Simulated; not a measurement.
# Structure search for Ag3Sb2

Theory: DFT PBE, scalar-relativistic, plane waves, PAW. Settings: cutoff 420 eV, Γ-centred meshes spaced at most about 0.3 Å⁻¹, and about 0.25 Å⁻¹ or finer for metals (2π included), Gaussian smearing. No spin polarisation.

Formation energies are uncorrected and refer to the elements' standard structures at the same level.

Temperature and zero-point effects are left out. Only the structures computed here compete, so a lower one can exist. The k mesh leaves some 4 meV/atom of noise in the energy of each metallic cell. Spin–orbit coupling, which can matter for Sb, is left out.

Invented guesses were relaxed alike, and ends that match in structure were merged. ΔE counts from the first row. Coordination counts Sb atoms around Ag (those within 1.25 times the shortest such distance or 1.15 times the sum of covalent radii; a plus sign parts nearer from farther groups; a slash parts the counts of unlike sites). The ends were matched against large subsets of the Crystallography Open Database and the Materials Project, so a missing match doesn't prove that a structure is unreported.

| # | reached from | type and space group | atoms | Å³/atom | coordination | ΔE (meV/atom) | gap on mesh (eV) | in databases |
| --- | --- | --- | --- | --- | --- | --- | --- | --- |
| 1 | random cell | C2/m (No. 12) | 5 | 24.0 | Ag 5/2+4 | 0 | 0.00 | no match |
| 2 | Ti2Cu3 type (I4/mmm) | I4/mmm (No. 139) | 5 | 21.8 | Ag 5/8 | 18 | 0.00 | no match |
| 3 | Cu3Te2 type (P4mm) | P4mm (No. 99) | 5 | 23.7 | Ag 4/5 | 24 | 0.00 | no match |
| 4 | random cell | P4_2/mcm (No. 132) | 10 | 26.7 | Ag 4 | 56 | 0.00 | no match |
| 5 | Sc2Se3 type (Immm) | Immm (No. 71) | 5 | 28.0 | Ag 4 | 61 | 0.00 | no match |
| 6 | random cell | Pnnm (No. 58) | 10 | 23.4 | Ag 4 | 83 | 0.00 | no match |

The lowest: Space group C2/m (No. 12), monoclinic, a = 8.820 Å, b = 4.900 Å, c = 5.555 Å, β = 92.3°. Around Ag on a site of symmetry m lie 3 Ag at 2.88–3.03 Å, 5 Sb at 2.89–3.07 Å, 1 Ag at 3.58 Å and 1 Ag at 3.78 Å; Ag on a site of symmetry 2/m has 2 Sb at 2.85 Å, 4 Ag at 2.88 Å, 4 Sb at 3.55 Å and 2 Ag at 3.78 Å; Sb is surrounded by 6 Ag at 2.85–3.07 Å. Its energy over the elements is +0.09 eV/atom. A positive value: parting into the elements would lower its energy. An observed structure of this formula, if there is one, may be missing.

Space group C2/m (No. 12). a = 8.820 Å, b = 4.900 Å, c = 5.555 Å, α = 90.00°, β = 92.30°, γ = 90.00°
```tsv
atom	site	symmetry	x	y	z
Ag	4i	m	0.6011	0.5000	0.2267
Ag	2b	2/m	0.0000	0.5000	0.0000
Sb	4i	m	0.7239	0.5000	0.7166
```

The second: Space group I4/mmm (No. 139), tetragonal, a = 3.795 Å, c = 15.131 Å. Ag on a site of symmetry 4mm is surrounded by 5 Sb at 2.93–3.04 Å, 5 Ag at 3.03–3.08 Å and 4 Ag at 3.80 Å; around Ag on a site of symmetry 4/mmm lie 2 Ag at 3.03 Å, 8 Sb at 3.13 Å and 4 Ag at 3.80 Å; around Sb lie 9 Ag at 2.93–3.13 Å, 1 Sb at 3.22 Å and 4 Sb at 3.80 Å. Counting Sb atoms around Ag, the first has Ag 5/2+4 and the second has Ag 5/8. Cells relaxed within their symmetry can be saddle points.

```cif
data_structure
_symmetry_space_group_name_H-M 'I4/mmm'
_symmetry_Int_Tables_number 139
_cell_length_a 3.7950
_cell_length_b 3.7950
_cell_length_c 15.1311
_cell_angle_alpha 90.000
_cell_angle_beta 90.000
_cell_angle_gamma 90.000
_cell_volume 217.92
loop_
_atom_site_label
_atom_site_type_symbol
_atom_site_symmetry_multiplicity
_atom_site_Wyckoff_symbol
_atom_site_fract_x
_atom_site_fract_y
_atom_site_fract_z
_atom_site_occupancy
Ag1 Ag 4 e 0.50000 0.50000 0.29968 1
Ag2 Ag 2 a 0.00000 0.00000 0.00000 1
Sb1 Sb 4 e 0.50000 0.50000 0.10633 1
```

Some candidate types were left out of the draw beforehand, so a known form may be missing.
